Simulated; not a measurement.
## 5 guesses for Zr6GeRu and where they end

Theory: DFT PBE, scalar-relativistic, plane waves, PAW. All cells share a 420 eV cutoff and Γ-centred k meshes spaced about 0.3 Å⁻¹ or finer (0.25 for metals, 2π included). No spin polarisation in the final relaxations.

Each guess was relaxed in cell and atoms at zero pressure, within the symmetry of its start. All energies are static (0 K, no zero-point motion). Coordination counts Ru or Zr atoms around Ge (for each partner element, those within 1.25 times its shortest distance or 1.15 times the sum of covalent radii, where it is the nearest in units of that sum or under 1.3; a plus sign parts groups by distance over the sum of covalent radii).

| guess | made from | start group | V start (Å³/atom) | end group | V end (Å³/atom) | coordination at the end | gap on mesh (eV) | E over the lowest end (meV/atom) |
| --- | --- | --- | --- | --- | --- | --- | --- | --- |
| 1 | GdHoAl6 type | P-6m2 | 17.9 | P-6m2 | 20.4 | Ge 12 | 0 | 120 |
| 2 | Nb6SiSn type | Pm-3 | 17.2 | Pm-3 | 20.2 | Ge 12 | 0 | 29 |
| 3 | MnCuPt6 type | Fm-3m | 16.5 | ? | ? | ? | ? | ? |
| 4 | MnAlNi6 type | P4/mmm | 16.6 | P4/mmm | 20.2 | Ge 12 | 0 | 89 |
| 5 | a cell proposed by chemical analogy | P4/mmm | 20.5 | P4/mmm | 20.5 | Ge 8+2 | 0 | 0 |

Guess 3 as it starts:

```cif
data_structure
_symmetry_space_group_name_H-M 'Fm-3m'
_symmetry_Int_Tables_number 225
_cell_length_a 8.0827
_cell_length_b 8.0827
_cell_length_c 8.0827
_cell_angle_alpha 90.000
_cell_angle_beta 90.000
_cell_angle_gamma 90.000
_cell_volume 528.05
loop_
_atom_site_label
_atom_site_type_symbol
_atom_site_symmetry_multiplicity
_atom_site_Wyckoff_symbol
_atom_site_fract_x
_atom_site_fract_y
_atom_site_fract_z
_atom_site_occupancy
Zr1 Zr 24 d 0.00000 0.75000 0.75000 1
Ge1 Ge 4 a 0.00000 0.00000 0.00000 1
Ru1 Ru 4 b 0.50000 0.00000 0.00000 1
```

Problem. Predict the end of this guess and its energy over the lowest end.

Solution. It ends in space group Fm-3m (No. 225), with a = 8.669 Å, 20.4 Å³/atom and no gap. It lies 81 meV/atom over the lowest end, above guess 2 and within the noise of guess 4. Counting Ru or Zr atoms around Ge, this end has Ge 12 and the lowest (guess 5) has Ge 8+2.

```cif
data_structure
_symmetry_space_group_name_H-M 'Fm-3m'
_symmetry_Int_Tables_number 225
_cell_length_a 8.6690
_cell_length_b 8.6690
_cell_length_c 8.6690
_cell_angle_alpha 90.000
_cell_angle_beta 90.000
_cell_angle_gamma 90.000
_cell_volume 651.48
loop_
_atom_site_label
_atom_site_type_symbol
_atom_site_symmetry_multiplicity
_atom_site_Wyckoff_symbol
_atom_site_fract_x
_atom_site_fract_y
_atom_site_fract_z
_atom_site_occupancy
Zr1 Zr 24 d 0.00000 0.75000 0.75000 1
Ge1 Ge 4 a 0.00000 0.00000 0.00000 1
Ru1 Ru 4 b 0.50000 0.00000 0.00000 1
```

Energies over the elements count from the elements' standard structures at the same level, with no fitted energy shifts.

Problem. Is the lowest end bound against the elements?

Solution. Yes: its formation energy is −0.30 eV/atom. A negative formation energy is needed for stability but isn't enough: competing phases decide.

The k mesh leaves some 4 meV/atom of noise in the energy of each metallic cell. Cells relaxed within their symmetry can be saddle points; a later kick test found a lower structure for Zr6GeRu Pm-3. A lower structure may well exist outside this small set. Some candidate types were left out of the draw beforehand, so a known form may be missing.

Timing: 10 of the runs behind this (PBE cell relaxation; inputs of 8 atoms) took 23 s to 3.7 min of wall time each (median 65 s), on one thread of Intel Xeon at 2.7 GHz. Launch command: `dft run input.yaml --threads 1 --pin off --max-ram 2560MiB --backend cpu --events-out ev --progress --plain --runs-dir out`. The hosts were shared, and the program was a development build.
